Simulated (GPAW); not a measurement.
# CoO (P4/mmm) in GPAW: relaxation of the atoms with PBE

Aim: the relaxation of the atoms of CoO with PBE.

All numbers are computed with GPAW 26.7.0; they aren't measurements. Logs are shortened: lines on timing, memory, paths and dates and some standing lists are left out, and cuts for length are marked. The log counts tension as positive stress, the text compression.

## (1) The cell of the first run

It takes space group P4/mmm (No. 123, tetragonal). Conventional cell: a = 2.571 Å, b = 2.571 Å, c = 2.622 Å, α = 90.00°, β = 90.00°, γ = 90.00°. Co (site symmetry 4/mmm) is surrounded by 8 O at 2.24 Å and 4 Co at 2.57 Å. Around O (site symmetry 4/mmm) lie 8 Co at 2.24 Å and 4 O at 2.57 Å.

Measurements of this composition are mostly on another form, of space group No. 225.

## (2) Relaxation of the atoms, PBE, collinear spin, ferromagnetic start (strain = 0.02)

Input file run.py:

```python
from ase import Atoms
from ase.io import write
from ase.optimize import BFGS
from gpaw import GPAW, PW

atoms = Atoms(['Co', 'O'],
              cell=[[2.6219368362, 0.0, 0.0],
                    [0.0, 2.57052631, 0.0],
                    [0.0, 0.0, 2.57052631]],
              scaled_positions=[[0.0, 0.0, 0.0],
                                [0.5, 0.5, 0.5]],
              pbc=True)
atoms.set_initial_magnetic_moments([2.0, 0.0])

calc = GPAW(mode=PW(800),
            xc='PBE',
            kpts={'size': (7, 7, 7), 'gamma': True},
            occupations={'name': 'fermi-dirac', 'width': 0.05},
            nbands=17,
            convergence={'density': 1e-05, 'forces': 0.0001},
            maxiter=150,
            txt='gpaw.txt')
atoms.calc = calc
opt = BFGS(atoms, trajectory='relax.traj', logfile='-')
done = opt.run(fmax=0.02, steps=60)
calc.write('gs.gpw')
write('result.traj', atoms)
print('Converged:', done)
print('Cell:', atoms.cell.cellpar().round(4))
print('Volume:', round(atoms.get_volume(), 4))
print(atoms.get_scaled_positions().round(5))
```

Potentials or basis: GPAW PAW data sets (gpaw-data 1.2.1), pw.

Started as:

```bash
$ OMP_NUM_THREADS=1 python run.py
```

gpaw.txt:

```text
__  _  _
 | _ |_)|_||  |
 |__||  | ||/\| - 26.7.0

Input parameters:
  mode=PW(ecut=800.0),
  convergence={'density': 1e-05, 'forces': 0.0001},
  kpts=MonkhorstPack(size=(7, 7, 7), gamma=True),
  maxiter=150,
  nbands=17,
  occupations=Occupations(name='fermi-dirac', width=0.05),
  xc=XC(name='PBE')

Diagonalizing LCAO Hamiltonian
Converting LCAO to pw mode
   .-----.
  /|     |
 * |     |
 | .-O---.
 |/     /
 Co----*

Atoms  # Å, Bohr magnetons
|   | symbol |        x |        y |        z |    initial magnetic moments |
|---|--------|----------|----------|----------|-----------------------------|
| 0 |     Co | 0.000000 | 0.000000 | 0.000000 | ( 0.0000,  0.0000,  2.0000) |
| 1 |      O | 1.310968 | 1.285263 | 1.285263 | ( 0.0000,  0.0000,  0.0000) |

Unit cell  # Å
| periodic |        x |        y |        z |  lengths |    angles |
|----------|----------|----------|----------|----------|-----------|
|      yes | 2.621937 | 0.000000 | 0.000000 | 2.621937 | 90.000000 |
|      yes | 0.000000 | 2.570526 | 0.000000 | 2.570526 | 90.000000 |
|      yes | 0.000000 | 0.000000 | 2.570526 | 2.570526 | 90.000000 |

Number of symmetries: 16
Symmetry operations  # r_c * U_cc + t_c -> r_c
|    | kind |            matrix            |
|----|------|------------------------------|
|  0 |  E   |  1, 0, 0,  0, 1, 0,  0, 0, 1 |
|  1 |  σ   |  1, 0, 0,  0, 1, 0,  0, 0,-1 |
|  2 |  σ   |  1, 0, 0,  0, 0, 1,  0, 1, 0 |
|  3 |  C4  |  1, 0, 0,  0, 0, 1,  0,-1, 0 |
|  4 |  C4  |  1, 0, 0,  0, 0,-1,  0, 1, 0 |
|  5 |  σ   |  1, 0, 0,  0, 0,-1,  0,-1, 0 |
|  6 |  σ   |  1, 0, 0,  0,-1, 0,  0, 0, 1 |
|  7 |  C2  |  1, 0, 0,  0,-1, 0,  0, 0,-1 |
|  8 |  σ   | -1, 0, 0,  0, 1, 0,  0, 0, 1 |
|  9 |  C2  | -1, 0, 0,  0, 1, 0,  0, 0,-1 |
| 10 |  C2  | -1, 0, 0,  0, 0, 1,  0, 1, 0 |
| 11 |  S4  | -1, 0, 0,  0, 0, 1,  0,-1, 0 |
| 12 |  S4  | -1, 0, 0,  0, 0,-1,  0, 1, 0 |
| 13 |  C2  | -1, 0, 0,  0, 0,-1,  0,-1, 0 |
| 14 |  C2  | -1, 0, 0,  0,-1, 0,  0, 0, 1 |
| 15 |  i   | -1, 0, 0,  0,-1, 0,  0, 0,-1 |

BZ-sampling:
  Number of BZ points: 343
  Number of IBZ points: 40

  Monkhorst-Pack size: [7, 7, 7]
  Monkhorst-Pack shift: [0, 0, 0]

K-points  # in reciprocal-cell coordinates
|     |                                coordinates |     weight |
|-----|--------------------------------------------|------------|
|   0 | (  0.00000000,   0.00000000,   0.00000000) | 0.00291545 |
|   1 | (  0.00000000,   0.14285714,   0.00000000) | 0.01166181 |
|   2 | (  0.00000000,   0.14285714,   0.14285714) | 0.01166181 |
|   3 | (  0.00000000,   0.28571429,   0.00000000) | 0.01166181 |
|   4 | (  0.00000000,   0.28571429,   0.14285714) | 0.02332362 |
|   5 | (  0.00000000,   0.28571429,   0.28571429) | 0.01166181 |
|   6 | (  0.00000000,   0.42857143,   0.00000000) | 0.01166181 |
|   7 | (  0.00000000,   0.42857143,   0.14285714) | 0.02332362 |
|   8 | (  0.00000000,   0.42857143,   0.28571429) | 0.02332362 |
|   9 | (  0.00000000,   0.42857143,   0.42857143) | 0.01166181 |
| ... |                                            |            |
|  39 | (  0.42857143,   0.42857143,   0.42857143) | 0.02332362 |

Plane wave coefficients: 903
Cutoff: 800.0 eV

Spin-components: 2 (collinear spins)
Bands:           17
Projectors:      11
Spin-degeneracy: 1
Datatype:        complex128

Parallelization:
  kpt:    1
  domain: 1
  band:   1

Density:
  Valence electrons: 15.0
  Components: 2
  Grid points: [18 18 18]
  Charge: 0.0  # |e|

Potential:
  Grid points: [18 18 18]

species:
  Co:
    name:    Cobalt
    Z:       27.0
    valence: 9
    core:    18
    charge:  0.0  # [|e|]
    compensation charges:
      type: gauss
      rc: 0.32  # [Å]
      lmax: 2
    cutoffs:
      filter: 1.87  # [Å]
      core: 2.55  # [Å]
    projectors
    | kind |    occ | energy [eV] | rcut [Å] |
    |------|--------|-------------|----------|
    |   4s |  2.000 |      -5.469 |    1.005 |
    |   4p |  0.000 |      -1.277 |    1.058 |
    |   3d |  7.000 |      -8.205 |    1.005 |
    |    s |        |      21.742 |    1.005 |
    |    p |        |      25.934 |    1.058 |
    |    d |        |      19.007 |    1.005 |

    Using partial waves for Co as LCAO basis

  O:
    name:    Oxygen
    Z:       8.0
    valence: 6
    core:    2
    charge:  0.0  # [|e|]
    compensation charges:
      type: gauss
      rc: 0.21  # [Å]
      lmax: 2
    cutoffs:
      filter: 1.17  # [Å]
      core: 0.83  # [Å]
    projectors
    | kind |    occ | energy [eV] | rcut [Å] |
    |------|--------|-------------|----------|
    |   2s |  2.000 |     -23.961 |    0.688 |
    |   2p |  4.000 |      -9.029 |    0.598 |
    |    s |        |       3.251 |    0.688 |
    |    p |        |      18.182 |    0.598 |
    |    d |        |       0.000 |    0.619 |

    Using partial waves for O as LCAO basis

Reference energy: -39943.562207  # eV

eigensolver:
  PPCG
  Converge bands: occupied
  niter=2

density mixing:
  MSR1-Mixer
  Pratt-step length: 0.05
  Maximum mixing coefficient: 0.75
  Old densities: 10
  SVD Regularization: 0.005
  Good broyden scale: 1.0
  Trust region scale: 1.0
  Backstep threshold: 4.0
  History deletion threshold: 6.0
  Fourier metric: weight=20.0, sigma=0.015

occupation numbers:
  Fermi-Dirac:
    width: 0.0500  # eV

poisson solver:
  ecut: 6400.0  # eV

xc functional:
  name: PBE with 2 nearest neighbor stencil

convergence criteria:
- Maximum integral of absolute [dens]ity change: 1e-05 electrons / valence electron
- Maximum change in the atomic [forces] across last 2 cycles: 0.0001 eV/Ang OR
Maximum error relative to the maximum force is below inf
- Maximum [total energy] change in last 3 cyles: 0.0005 eV / valence electron
- Maximum integral of absolute [eigenst]ate change: 4e-08 eV^2 / valence electron
maximum number of iterations: 150

SCF iterations
|iter     | |      energy | eigst |  dens |force |  magmom |
|---------|-|-------------|-------|-------|------|---------|
|iter:   1| |  -14.002864 | +0.02 |       |      |  +2.0015|
|iter:   2| |  -13.843562 | -2.35 | -0.83 |      |  +2.0477|
|iter:   3| |  -13.660555 | -2.31 | -0.89 |      |  +2.2872|
|iter:   4| |  -13.736371 | -3.01 | -1.26 |      |  +2.4705|
|iter:   5| |  -13.765733 | -3.03 | -1.27 |      |  +2.6634|
|iter:   6| |  -13.803797 | -2.93 | -1.51 |      |  +3.0176|
|iter:   7| |  -13.802700 | -3.83 | -2.14 |      |  +2.9467|
|iter:   8| |  -13.803670c| -4.78 | -2.19 |      |  +2.9599|
|iter:   9| |  -13.804331c| -4.64 | -2.40 |      |  +2.9957|
|iter:  10| |  -13.804340c| -6.78 | -3.27 |      |  +2.9968|
|iter:  11| |  -13.804358c| -6.65 | -3.47 |      |  +3.0006|
|iter:  12| |  -13.804358c| -7.62c| -4.23 |      |  +3.0001|
|iter:  13| |  -13.804358c| -7.94c| -4.73 |      |  +3.0001|
|iter:  14| |  -13.804358c| -8.75c| -5.09c|      |  +3.0000|
|iter:  15| |  -13.804358c| -9.38c| -5.96c|-23.40c|  +3.0000|

Converged in 15 steps
Energy contributions relative to reference atoms: (reference = -39943.562207)

Energy contributions:
  Kinetic:          28.328496
  Coulomb:         -24.110163
  Zero:              0.107813
  External:          0.000000
  Xc:              -18.121514
  Entropy:          -0.017982
  Spinorbit:         0.000000
  ----------------------------
  Free energy:     -13.813349
  Extrapolated:    -13.804358

dipole moment: (-6.987112, -6.850110, -6.850110)  # |e|*Ang

Total magnetic moment: (0.000000, 0.000000, 2.999951)

Local magnetic moments
|        x |        y |        z |
|----------|----------|----------|
| 0.000000 | 0.000000 | 2.490772 |  # Co   0
| 0.000000 | 0.000000 | 0.337171 |  # O    1

Fermi level: 10.125
Eigenvalues  # (at kpt = [0.000, 0.000, 0.000])
| band index |      eig [eV] | occ [0-1] |      eig [eV] | occ [0-1] |
|------------|---------------|-----------|---------------|-----------|
|          0 |       -10.611 |     1.000 |        -9.943 |     1.000 |
|          1 |         5.657 |     1.000 |         7.386 |     1.000 |
|          2 |         5.693 |     1.000 |         7.402 |     1.000 |
|          3 |         6.928 |     1.000 |         7.706 |     1.000 |
|          4 |         7.208 |     1.000 |         8.001 |     1.000 |
|          5 |         7.208 |     1.000 |         8.001 |     1.000 |
|          6 |         7.533 |     1.000 |        10.627 |     0.000 |
|          7 |         7.533 |     1.000 |        10.627 |     0.000 |
|          8 |         7.612 |     1.000 |        10.660 |     0.000 |
|          9 |        10.887 |     0.000 |        11.575 |     0.000 |
|         10 |        25.432 |     0.000 |        25.988 |     0.000 |
|         11 |        25.863 |     0.000 |        26.407 |     0.000 |
|         12 |        29.966 |     0.000 |        30.838 |     0.000 |
|         13 |        30.611 |     0.000 |        31.467 |     0.000 |
|         14 |        30.611 |     0.000 |        31.467 |     0.000 |
|        ... |               |           |               |           |
|         16 |        38.774 |     0.000 |        40.527 |     0.000 |

No gap
No difference between direct/indirect transitions

Forces  # eV/Ang
|        x |       y |       z |
|----------|---------|---------|
| -0.00000 | 0.00000 | 0.00000 |  # Co   0
| -0.00000 | 0.00000 | 0.00000 |  # O    1

# Writing to gs.gpw (mode='')
```

It took 27 s on 1 thread of Arm Neoverse V2, shared host; peak memory 0.16 GiB.

Results:

| Quantity | Value |
| --- | --- |
| Free energy | -13.8133 eV |
| Band gap on the k mesh | none (metal or under the smearing width) |
| Net moment | 3.00 μB per cell |
| Site moments | Co +2.49; O +0.34 μB |

Final structure:
```
CELL_PARAMETERS angstrom
2.62194 0.00000 0.00000
0.00000 2.57053 0.00000
0.00000 0.00000 2.57053
ATOMIC_POSITIONS crystal
Co 0.00000 0.00000 0.00000
O 0.50000 0.50000 0.50000
```

Caveat: the density grid can change from cell to cell, which puts small steps into energies and stress; each step starts from the last one's moments, so a moment once lost doesn't come back; the relaxation stopped at its first step, so nothing moved; the real-space grid changes only in steps as the cell moves; a cell with one magnetic atom can't hold antiferromagnetic order, which such compounds often take; semilocal functionals often make such compounds metallic where correlation or magnetic order opens a gap, which also shifts bond lengths.
